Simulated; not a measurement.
Computed with an electronic-structure code, DFT PBE, scalar-relativistic, plane waves, PAW. Settings: cutoff 420 eV, Γ-centred meshes spaced at most about 0.3 Å⁻¹, and about 0.25 Å⁻¹ or finer for metals (2π included), Gaussian smearing. Collinear spin in cells that started with moments and kept them past the coarse steps, no spin elsewhere.

All energies are static (0 K, no zero-point motion). All come from trial cells, and lower structures may exist.

Question: Order these relaxed structures of LiTiO2 by energy, lowest first, with the energy over the lowest of them.
A.

```cif
data_structure
_symmetry_space_group_name_H-M 'I4_1/amd:1'
_symmetry_Int_Tables_number 141
_cell_length_a 4.0682
_cell_length_b 4.0682
_cell_length_c 8.5015
_cell_angle_alpha 90.000
_cell_angle_beta 90.000
_cell_angle_gamma 90.000
_cell_volume 140.70
loop_
_atom_site_label
_atom_site_type_symbol
_atom_site_symmetry_multiplicity
_atom_site_Wyckoff_symbol
_atom_site_fract_x
_atom_site_fract_y
_atom_site_fract_z
_atom_site_occupancy
Li1 Li 4 b 0.50000 0.00000 0.25000 1
Ti1 Ti 4 a 0.00000 0.50000 0.25000 1
O1 O 8 e 0.00000 0.50000 0.49866 1
```

B.

```cif
data_structure
_symmetry_space_group_name_H-M 'P-6m2'
_symmetry_Int_Tables_number 187
_cell_length_a 2.9337
_cell_length_b 2.9337
_cell_length_c 5.9016
_cell_angle_alpha 90.000
_cell_angle_beta 90.000
_cell_angle_gamma 120.000
_cell_volume 43.99
loop_
_atom_site_label
_atom_site_type_symbol
_atom_site_symmetry_multiplicity
_atom_site_Wyckoff_symbol
_atom_site_fract_x
_atom_site_fract_y
_atom_site_fract_z
_atom_site_occupancy
Li1 Li 1 e 0.66667 0.33333 0.00000 1
Ti1 Ti 1 b 0.00000 0.00000 0.50000 1
O1 O 2 i 0.66667 0.33333 0.29763 1
```

C.

```cif
data_structure
_symmetry_space_group_name_H-M 'P-3m1'
_symmetry_Int_Tables_number 164
_cell_length_a 2.8802
_cell_length_b 2.8802
_cell_length_c 5.2175
_cell_angle_alpha 90.000
_cell_angle_beta 90.000
_cell_angle_gamma 120.000
_cell_volume 37.48
loop_
_atom_site_label
_atom_site_type_symbol
_atom_site_symmetry_multiplicity
_atom_site_Wyckoff_symbol
_atom_site_fract_x
_atom_site_fract_y
_atom_site_fract_z
_atom_site_occupancy
Li1 Li 1 b 0.00000 0.00000 0.50000 1
Ti1 Ti 1 a 0.00000 0.00000 0.00000 1
O1 O 2 d 0.33333 0.66667 0.23269 1
```

Answer: A (0 meV/atom), C (92 meV/atom), B (252 meV/atom). Forms: A Li and Ti ordered on rock salt sites, I4_1/amd, no spin; C P-3m1, no spin; B P-6m2, moments up to 0.5 μB. Counting O atoms around Li and Ti (those within 1.25 times the shortest such distance or 1.15 times the sum of covalent radii): A has Li 6, Ti 6; C has Li 6, Ti 6; B has Li 2, Ti 6.

In such compounds of Ti a zero gap at this level may well be an artefact, since no Hubbard U is applied. In P-3m1 an odd number of electrons in the primitive cell allows no gap without spin; a larger cell or a magnetic state could open one. The magnetic state reached may not be the lowest. Cells relaxed within their symmetry can be saddle points. Some structure types and database cells were kept out of the candidates from the start, so a known form may be missing.

Time and hardware: 3 of the runs behind this (PBE cell relaxation; inputs of 4 to 8 atoms) took 62 s to 1.9 min of wall time each, on one thread of AMD EPYC 7R32 (Zen 2). Launch command: `dft run input.yaml --threads 1 --pin off --max-ram 2560MiB --backend cpu --events-out ev --progress --plain --runs-dir out`. The hosts were shared with other jobs. The program was a development build.
